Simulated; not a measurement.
## Structure optimisation: osmium, simple cubic

Method: DFT, PBEsol, plane waves (420 eV) with PAW, scalar-relativistic. The PAW files were generated under PBE, with cores re-solved for the functional.

k-point mesh 13×13×13, Fermi-Dirac smearing 0.1 eV, no spin polarisation. Cell and atoms relax.

Starting structure:

```yaml
crystal:
  lattice:
    - [2.4722656457, 0.0, 0.0]
    - [0.0, 2.4722656457, 0.0]
    - [0.0, 0.0, 2.4722656457]
  atoms:
    - { symbol: Os, position: [0.0, 0.0, 0.0] }
hamiltonian:
  xc: pbesol
  pseudopotentials:
    kind: paw
    paw:
      Os: "pseudopotentials/Os.paw"
basis:
  ecutwfc: 420
  fft_grid_basis: typed
kpoints:
  mp_grid: { grid: [13, 13, 13], shift: [0, 0, 0] }
magnetization:
  spin_polarized: false
scf:
  occupations: { method: fermi_dirac, width: 0.1 }
relax:
  max_steps: 60
  f_tol: 0.01
  cell: {}
output:
  write_density: true
  write_potential: true
  elf: true
  volumetric_format: npy
```

Q: What cell does the relaxation end in?

A: Pm-3m with a = 2.531 Å; 16.21 Å³ per atom against 15.11 at the start (7.3 %).

Q: How much energy does the relaxation gain?

A: 78.2 meV per atom.

Path of the relaxation (the plane waves are chosen anew near the end, which can shift the energy a little):

```csv
step,E − E(final) (meV/atom),V (Å³/atom),P (GPa),max force (eV/Å)
0,78.24,15.111,24.41,0.000
1,76.69,17.443,-18.39,0.000
2,1.66,16.358,-2.67,0.000
3,0.36,16.187,0.39,0.000
4,0.34,16.209,-0.01,0.000
5,0.00,16.209,-0.03,0.000
```

Cost: the PBEsol relaxation behind this took 3.3 s (wall time) on 2 threads of Arm Neoverse V1. The host was shared with other jobs. The program was a development build.
